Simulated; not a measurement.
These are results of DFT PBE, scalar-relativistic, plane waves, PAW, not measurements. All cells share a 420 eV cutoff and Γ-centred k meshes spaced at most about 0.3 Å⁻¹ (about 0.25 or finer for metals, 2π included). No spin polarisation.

These are static total energies at zero pressure.

**Question.** Which of these relaxed structures of LiY₃ is the lowest in energy?
A.

```xyz
4
Lattice="-2.3741 2.3741 5.2896 2.3741 -2.3741 5.2896 2.3741 2.3741 -5.2896" Properties=species:S:1:pos:R:3 pbc="T T T"
Li    0.0000    0.0000    0.0000
Y     0.0000    2.3741    2.6448
Y     2.3741    0.0000    2.6448
Y     0.0000    0.0000    5.2896
```

B.

```xyz
8
Lattice="3.0616 1.7676 8.0020 -3.0616 1.7676 8.0020 0.0000 -3.5352 8.0020" Properties=species:S:1:pos:R:3 pbc="T T T"
Li    0.0000    0.0000    4.0030
Li    0.0000    0.0000   20.0029
Y    -1.0157    1.7679   14.6045
Y     1.0232    1.7636    9.4015
Y    -2.0389    0.0043    9.4015
Y     1.0157   -1.7679    9.4015
Y     2.0389   -0.0043   14.6045
Y    -1.0232   -1.7636   14.6045
```

**Answer.** A. The other, B, lies 38 meV/atom higher. Forms: A TiAl3 (D0_22) type, I4/mmm; B R-3. Counting all near atoms (those within 1.25 times the shortest distance at each site): A has Li 12, Y 12; B has Li 9, Y 11. Origin: A, reached from a Materials Project cell; B, invented. The lowest form computed isn't among them: it has Li and Y ordered on fcc sites, space group P4/mmm (No. 123), 29.1 Å³/atom and lies 134 meV/atom below the best shown. Even the lowest of the cells shown lies +0.20 eV/atom against the elements.

Cells relaxed within their symmetry can be saddle points. Some types were kept out of the candidates beforehand, so the set may lack a known form.
